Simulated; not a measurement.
Computed with DFT PBE, scalar-relativistic, plane waves, PAW. All cells share a 420 eV cutoff and Γ-centred k meshes spaced at most about 0.3 Å⁻¹ (about 0.25 or finer for metals, 2π included). No spin polarisation.

These are static total energies at zero pressure.

Question: Order these relaxed structures of Be4Se by energy, lowest first, with the energy over the lowest of them.
A. Space group C222_1 (No. 20), orthorhombic, a = 5.230 Å, b = 5.251 Å, c = 9.630 Å. Be on its first site has 5 Be at 2.04–2.14 Å and 2 Se at 2.32 Å; around Be on its second site lie 4 Be at 2.09–2.14 Å, 1 Se at 2.36 Å and 4 Be at 2.58–2.67 Å; Se is surrounded by 6 Be at 2.32–2.36 Å.
B. Space group Pm-3m (No. 221), cubic, a = 3.964 Å. Around Be on a site of symmetry m-3m lie 6 Be at 1.98 Å; Be on a site of symmetry 4/mmm is surrounded by 2 Be at 1.98 Å, 4 Se at 2.80 Å and 8 Be at 2.80 Å; Se has 12 Be at 2.80 Å and 8 Be at 3.43 Å.
C. Space group Pm-3m (No. 221), cubic, a = 4.243 Å. Be on a site of symmetry m-3m has 12 Be at 3.00 Å (long against covalent radii, as for large ions); Be on a site of symmetry 4/mmm has 2 Se at 2.12 Å and 12 Be at 3.00 Å; around Se lie 6 Be at 2.12 Å.

Answer: A (0 meV/atom), B (457 meV/atom), C (999 meV/atom). Counting Be atoms around Se (those within 1.25 times the shortest such distance or 1.15 times the sum of covalent radii, 1.27 where that leaves under three; a plus sign parts nearer from farther groups; the shortest distance is added where it exceeds 1.18 times the sum of covalent radii): A has Se 6; B has Se 12+8 from 2.8 Å; C has Se 6. Origin: A, invented, then shaken at random and relaxed again; B and C, invented. Even the lowest of the cells shown lies +0.28 eV/atom against the elements.

Cells relaxed within their symmetry can be saddle points. Some types were kept out of the candidates beforehand, so the set may lack a known form.
